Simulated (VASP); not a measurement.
# MgO: response to an epitaxial strain

MgO, Fm-3m (no. 225), 8 atoms in the cell. PBE, relaxations at fixed in-plane lattice; PAW potentials Mg, O (PBE set).

## Input

INCAR.step1:
```
PREC = Accurate
ENCUT = 700
EDIFF = 1E-8
ISMEAR = 0
SIGMA = 0.05
LREAL = False
LASPH = True
NELM = 100
ALGO = Normal
LWAVE = False
LCHARG = False
IBRION = 2
NSW = 60
ISIF = 3
EDIFFG = -0.002
POTIM = 0.5
KPAR = 4
```

INCAR.step2, as INCAR.step1 but for:
```
- EDIFFG = -0.002
+ EDIFFG = -5E-4
+ LATTICE_CONSTRAINTS = .FALSE. .FALSE. .TRUE.
```

KPOINTS:
```
Automatic mesh
0
Gamma
  7 7 7
  0 0 0
```

POSCAR.step1:
```
MgO
1.0
    4.1940027900      0.0000000000      0.0000000000
    0.0000000000      4.1940027900      0.0000000000
    0.0000000000      0.0000000000      4.1940027900
Mg O
4 4
Direct
    0.0000000000      0.0000000000      0.0000000000
    0.0000000000      0.5000000000      0.5000000000
    0.5000000000      0.0000000000      0.5000000000
    0.5000000000      0.5000000000      0.0000000000
    0.5000000000      0.0000000000      0.0000000000
    0.5000000000      0.5000000000      0.5000000000
    0.0000000000      0.0000000000      0.5000000000
    0.0000000000      0.5000000000      0.0000000000
```

POSCAR.step2:
```
MgO
1.0
    4.2440080375      0.0000000000      0.0000000000
    0.0000000000      4.2440080375      0.0000000000
    0.0000000000      0.0000000000      4.2440080375
Mg O
4 4
Direct
    0.0000000000      0.0000000000      0.0000000000
    0.0000000000      0.5000000000      0.5000000000
    0.5000000000      0.0000000000      0.5000000000
    0.5000000000      0.5000000000      0.0000000000
    0.5000000000      0.0000000000      0.0000000000
    0.5000000000      0.5000000000      0.5000000000
    0.0000000000      0.0000000000      0.5000000000
    0.0000000000      0.5000000000      0.0000000000
```

POSCAR.step4:
```
MgO
1.0
    4.2227879974      0.0000000000      0.0000000000
    0.0000000000      4.2227879974      0.0000000000
    0.0000000000      0.0000000000      4.2440080375
Mg O
4 4
Direct
    0.0000000000      0.0000000000      0.0000000000
    0.0000000000      0.5000000000      0.5000000000
    0.5000000000      0.0000000000      0.5000000000
    0.5000000000      0.5000000000      0.0000000000
    0.5000000000      0.0000000000      0.0000000000
    0.5000000000      0.5000000000      0.5000000000
    0.0000000000      0.0000000000      0.5000000000
    0.0000000000      0.5000000000      0.0000000000
```

POSCAR.step6:
```
MgO
1.0
    4.2333980175      0.0000000000      0.0000000000
    0.0000000000      4.2333980175      0.0000000000
    0.0000000000      0.0000000000      4.2440080375
Mg O
4 4
Direct
    0.0000000000      0.0000000000      0.0000000000
    0.0000000000      0.5000000000      0.5000000000
    0.5000000000      0.0000000000      0.5000000000
    0.5000000000      0.5000000000      0.0000000000
    0.5000000000      0.0000000000      0.0000000000
    0.5000000000      0.5000000000      0.5000000000
    0.0000000000      0.0000000000      0.5000000000
    0.0000000000      0.5000000000      0.0000000000
```

POSCAR.step8:
```
MgO
1.0
    4.2546180576      0.0000000000      0.0000000000
    0.0000000000      4.2546180576      0.0000000000
    0.0000000000      0.0000000000      4.2440080375
Mg O
4 4
Direct
    0.0000000000      0.0000000000      0.0000000000
    0.0000000000      0.5000000000      0.5000000000
    0.5000000000      0.0000000000      0.5000000000
    0.5000000000      0.5000000000      0.0000000000
    0.5000000000      0.0000000000      0.0000000000
    0.5000000000      0.5000000000      0.5000000000
    0.0000000000      0.0000000000      0.5000000000
    0.0000000000      0.5000000000      0.0000000000
```

POSCAR.step10:
```
MgO
1.0
    4.2652280777      0.0000000000      0.0000000000
    0.0000000000      4.2652280777      0.0000000000
    0.0000000000      0.0000000000      4.2440080375
Mg O
4 4
Direct
    0.0000000000      0.0000000000      0.0000000000
    0.0000000000      0.5000000000      0.5000000000
    0.5000000000      0.0000000000      0.5000000000
    0.5000000000      0.5000000000      0.0000000000
    0.5000000000      0.0000000000      0.0000000000
    0.5000000000      0.5000000000      0.5000000000
    0.0000000000      0.0000000000      0.5000000000
    0.0000000000      0.5000000000      0.0000000000
```

Commands (each step's output is kept before the next begins):
```
cat potpaw_PBE.64/Mg/POTCAR potpaw_PBE.64/O/POTCAR > POTCAR
cp INCAR.step1 INCAR
cp POSCAR.step1 POSCAR
mpirun -np 4 vasp_std > vasp.out
# POSCAR: the relaxed cell with a and b scaled by 1
cp INCAR.step2 INCAR
cp POSCAR.step2 POSCAR
mpirun -np 4 vasp_std > vasp.out
cp CONTCAR POSCAR
mpirun -np 4 vasp_std > vasp.out
# POSCAR: the relaxed cell with a and b scaled by 0.995
cp POSCAR.step4 POSCAR
mpirun -np 4 vasp_std > vasp.out
cp CONTCAR POSCAR
mpirun -np 4 vasp_std > vasp.out
# POSCAR: the relaxed cell with a and b scaled by 0.9975
cp POSCAR.step6 POSCAR
mpirun -np 4 vasp_std > vasp.out
cp CONTCAR POSCAR
mpirun -np 4 vasp_std > vasp.out
# POSCAR: the relaxed cell with a and b scaled by 1.0025
cp POSCAR.step8 POSCAR
mpirun -np 4 vasp_std > vasp.out
cp CONTCAR POSCAR
mpirun -np 4 vasp_std > vasp.out
# POSCAR: the relaxed cell with a and b scaled by 1.005
cp POSCAR.step10 POSCAR
mpirun -np 4 vasp_std > vasp.out
cp CONTCAR POSCAR
mpirun -np 4 vasp_std > vasp.out
```

## Result

- d ln c / d ln a, c relaxed at each in-plane lattice: -0.66
- Biaxial modulus (GPa): 308

Cells held at set in-plane strains, c relaxed:

| In-plane strain (%) | c (Å) | In-plane stress (GPa, compression positive) | Energy (meV/atom) | Gap on the mesh (eV) |
|---|---|---|---|---|
| -0.5 | 4.2588 | 1.61 | 0.6 | 4.56 |
| -0.2 | 4.2516 | 0.80 | 0.2 | 4.54 |
| 0.0 | 4.2446 | 0.02 | 0.0 | 4.51 |
| 0.2 | 4.2377 | -0.73 | 0.0 | 4.48 |
| 0.5 | 4.2307 | -1.47 | 0.3 | 4.44 |

VASP 6.6.1 took 547 s on 4 cores (Intel Xeon Platinum 8259CL @ 2.50GHz (Skylake/Cascade Lake)), a shared host.
